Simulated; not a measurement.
Molecular dynamics on a 2×2×1 supercell (16 atoms) of BaSrO2 (ordering on rocksalt), relaxed with r2SCAN. Forces come from r2SCAN: a Nosé-Hoover thermostat at fixed volume, 200 K, steps of 1.5 fs. Classical nuclei, no spin polarisation; a few dozen steps show the first response, not equilibrium. The structure comes from a prototype and may be hypothetical.

```yaml
crystal:
  lattice:
    - [7.5991406734, 0.0, 0.0]
    - [0.0, 7.5991406734, 0.0]
    - [0.0, 0.0, 5.3684697023]
  atoms:
    - { symbol: Sr, position: [0.0, 0.0, 0.0] }
    - { symbol: O, position: [0.0, 0.0, 0.5] }
    - { symbol: Ba, position: [0.25, 0.25, 0.5] }
    - { symbol: O, position: [0.25, 0.25, 0.0] }
    - { symbol: Sr, position: [0.0, 0.5, 0.0] }
    - { symbol: O, position: [0.0, 0.5, 0.5] }
    - { symbol: Ba, position: [0.25, 0.75, 0.5] }
    - { symbol: O, position: [0.25, 0.75, 0.0] }
    - { symbol: Sr, position: [0.5, 0.0, 0.0] }
    - { symbol: O, position: [0.5, 0.0, 0.5] }
    - { symbol: Ba, position: [0.75, 0.25, 0.5] }
    - { symbol: O, position: [0.75, 0.25, 0.0] }
    - { symbol: Sr, position: [0.5, 0.5, 0.0] }
    - { symbol: O, position: [0.5, 0.5, 0.5] }
    - { symbol: Ba, position: [0.75, 0.75, 0.5] }
    - { symbol: O, position: [0.75, 0.75, 0.0] }
kpoints:
  mp_grid: { grid: [2, 2, 2] }
hamiltonian:
  xc: r2scan
scf:
  occupations: { method: fermi_dirac, width: 0.02 }
md:
  ensemble: nvt_nose_hoover
  temperature: 200
  timestep: 1.5
  n_steps: 20
  initial_velocities: maxwell_boltzmann
  seed: 9355
```

Run as `dft run input.yaml --threads 4 --pin off --max-ram 3686MiB --backend cpu --events-out ev --progress --plain --runs-dir out`. It took 2 min on 4 threads of Arm Neoverse V2, with other jobs on the host, load about 0.9 per core; peak host memory 1.6 GiB.

```
step  t (fs)  T (K)  free energy F from step 0 (meV/atom)  kinetic energy (meV/atom)  largest force (eV/Å)
   0       0    200                                   0.0                       24.2                  0.00
   1     1.5    199                                   0.1                       24.2                  0.05
   2       3    198                                   0.2                       24.0                  0.11
   3     4.5    196                                   0.5                       23.7                  0.16
   4       6    192                                   1.0                       23.3                  0.21
   5     7.5    188                                   1.5                       22.8                  0.26
   6       9    183                                   2.1                       22.2                  0.31
   7    10.5    178                                   2.7                       21.5                  0.36
   8      12    172                                   3.5                       20.8                  0.41
   9    13.5    165                                   4.2                       20.0                  0.45
  10      15    159                                   5.0                       19.2                  0.49
  11    16.5    152                                   5.8                       18.4                  0.53
  12      18    145                                   6.7                       17.6                  0.56
  13    19.5    139                                   7.5                       16.8                  0.59
  14      21    133                                   8.2                       16.1                  0.62
  15    22.5    127                                   8.9                       15.4                  0.64
  16      24    122                                   9.6                       14.8                  0.66
  17    25.5    117                                  10.2                       14.2                  0.68
  18      27    113                                  10.7                       13.7                  0.69
  19    28.5    109                                  11.2                       13.2                  0.69
  20      30    106                                  11.6                       12.9                  0.69
```

The temperature goes from 200 K to 106 K in 30 fs. The thermostat hasn't had time to restore it. The atoms start on their lattice sites with kinetic energy alone, so much of it first passes into potential energy. 

Positions (Å) and forces (eV/Å) at step 20:
```
Sr  -0.031   0.005   0.094     0.090  -0.057  -0.483
O   -0.023   0.046   2.539     0.126  -0.183   0.027
Ba   1.854   1.910   2.640     0.565  -0.127   0.281
O    1.877   1.904  -0.038    -0.252   0.121   0.018
Sr   0.030   3.801   0.003    -0.128   0.130  -0.007
O    0.024   3.882   2.537    -0.005  -0.404  -0.014
Ba   1.900   5.719   2.704     0.213   0.044  -0.094
O    1.879   5.699  -0.043    -0.144  -0.130   0.134
Sr   3.828  -0.066  -0.019    -0.115   0.328   0.040
O    3.787  -0.080   2.608     0.060   0.320  -0.059
Ba   5.734   1.917   2.707    -0.445  -0.017  -0.345
O    5.599   1.871  -0.156     0.233   0.005   0.653
Sr   3.756   3.802   0.052     0.229  -0.212  -0.232
O    3.835   3.748   2.563    -0.218   0.212  -0.019
Ba   5.739   5.690   2.693    -0.312   0.028  -0.025
O    5.661   5.723  -0.041     0.104  -0.057   0.125
```
